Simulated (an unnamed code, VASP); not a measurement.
# Ga2AsP: VASP beside the unnamed code

```
P Ga As
1.0
     3.90342    0.00000    0.00000
     0.00000    3.93133    0.00000
     0.00000    0.00000    5.55318
P Ga As
1 2 1
Cartesian
  0.0000 0.0000 -0.0028
  0.0000 1.9657 4.2151
  1.9517 0.0000 1.3435
  1.9517 1.9657 2.7740
```

Change from the starting cell: uniaxial_x strain -0.7%.

Alike in both runs: task single point; functional r2SCAN; k mesh 6 × 6 × 6; no spin polarisation.

|  | VASP | unnamed code |
| --- | --- | --- |
| version | VASP 6.6.1 | unnamed code |
| potentials or method | VASP PAW PBE potentials, release 64 (P, Ga_d, As) | plane waves, PAW |
| plane-wave cutoff (eV) | 520 | 500 |
| occupations | gaussian, width 0.01 eV | fixed |
| valence electrons in the cell | 36 | 46 |

|  | VASP | unnamed code | unnamed code less VASP |
| --- | --- | --- | --- |
| gap on the k mesh at the Fermi level (eV) | 1.49 | 1.49 | 0.000 |
| pressure (GPa) | 0.6 | 0.6 | -0.05 |
| largest component of the traceless stress (GPa) | 0.58 | 0.57 | -0.012 |
| rms of the force components (eV/Å) | 0.009 | 0.002 | -0.0069 |

The two sets of potentials don't hold the same shells in valence.

Caveats: the PAW data sets were made with another functional, which shifts forces and pressure a little (VASP). A k mesh can miss the band edges.
